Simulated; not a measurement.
This input for zincblende-structured YbO was spoiled on purpose:

```yaml
crystal:
  lattice:
    - [0.0, 2.6119025011, 2.6119025011]
    - [2.6119025011, 0.0, 2.6119025011]
    - [2.6119025011, 2.6119025011, 0.0]
  atoms:
    - { symbol: Yb, position: [0.0, 0.0, 0.0] }
    - { symbol: O, position: [0.25, 0.25, 0.25] }
basis:
  ecutwfc: 420
  ecutrho_ratio: 2
kpoints:
  mp_grid: { grid: [12, 12, 12] }
hamiltonian:
  xc: pbe
scf:
  occupations: { method: gaussian, width: 0.05 }
  max_iter: 80
output:
  forces: true
  stress: true
```

Launched as:
```sh
dft run input.yaml --threads 2 --pin off --max-ram 2662MiB --backend cpu --events-out ev --progress --plain --runs-dir out
```

Question: What is wrong with it?

Answer: A density cutoff of only 2 times the waves' cutoff, where the density, a product of two waves, needs 4 times. Against the sound input: basis.ecutrho_ratio: 4 → 2 (the cap on iterations is only a precaution).

What the program printed:

```
Warning: basis.ecutrho_ratio = 2 (ecutrho = 840 eV) is below the records' recommended 1680 eV
```

```
SCF iter   1: F=—  HF=-14365.604889 eV  |F-HF|=—  |Δ(HF+E_count)|=         —  Δρ=6.00e-3  dr2=1.22e-2
SCF iter   2: F=—  HF=-14365.607235 eV  |F-HF|=—  |Δ(HF+E_count)|=   2.35e-3  Δρ=1.33e-2  dr2=5.34e-2
SCF iter   3: F=—  HF=-14365.612458 eV  |F-HF|=—  |Δ(HF+E_count)|=   5.22e-3  Δρ=1.62e-2  dr2=7.86e-2
SCF iter   4: F=—  HF=-14365.600374 eV  |F-HF|=—  |Δ(HF+E_count)|=   1.21e-2  Δρ=5.74e-3  dr2=1.05e-2
SCF iter   5: F=—  HF=-14365.598637 eV  |F-HF|=—  |Δ(HF+E_count)|=   1.74e-3  Δρ=5.55e-4  dr2=8.91e-5
SCF iter   6: F=—  HF=-14365.598739 eV  |F-HF|=—  |Δ(HF+E_count)|=   1.03e-4  Δρ=1.04e-4  dr2=3.15e-6
SCF iter   7: F=-14365.598739 eV  HF=-14365.598739 eV  |F-HF|=2.77e-8  |Δ(HF+E_count)|=   1.80e-7  Δρ=1.87e-5  dr2=6.88e-8
```

```
SCF 1 converged in 7 iterations: F = -14365.598739 eV  dr2 = 6.88e-8
SCF converged after 7 iterations
Free energy (F): -14365.598739 eV
E sigma→0 (E₀):  -14365.598737 eV
Entropy (-TS):   -0.000004 eV (-0.002 meV/atom)
Fermi energy:    12.907143 eV
--- Forces (eV/Å), atoms counted from 1 ---
  atom   1  Yb     0.00000000     0.00000000     0.00000000
  atom   2  O      0.00000000     0.00000000     0.00000000
--- Stress (GPa, compression-positive) ---
        0.310611       0.000000       0.000000
        0.000000       0.310611       0.000000
        0.000000       0.000000       0.310611
  P = ⅓ Tr σ = 0.3106 GPa (3.106 kbar)
settings of this run that can trade accuracy for cost: basis.ecutrho_ratio < 4. Do not mix this run's numbers with those of runs without the same settings; the input reference describes each key
```

The run converged all the same; its warnings (cutoff below recommended) point to the fault. Its energy lies -3 meV/atom from the sound one. It ran for 3.1 s on 2 threads of Arm Neoverse V1 (shared host), peak memory 0.33 GiB. The run before the change (PBE, 420 eV, 12×12×12 mesh) gave:

```tsv
run	P (GPa)	gap on the mesh (eV)	cell moment (μB)	largest force component (eV/Å)
sound	0.0	0.21	–	0.000
spoiled	0.3	0.21	–	0.000
```

This is a trial structure; measured cells of the compound in the Crystallography Open Database are in space group Fm-3m (rock salt).
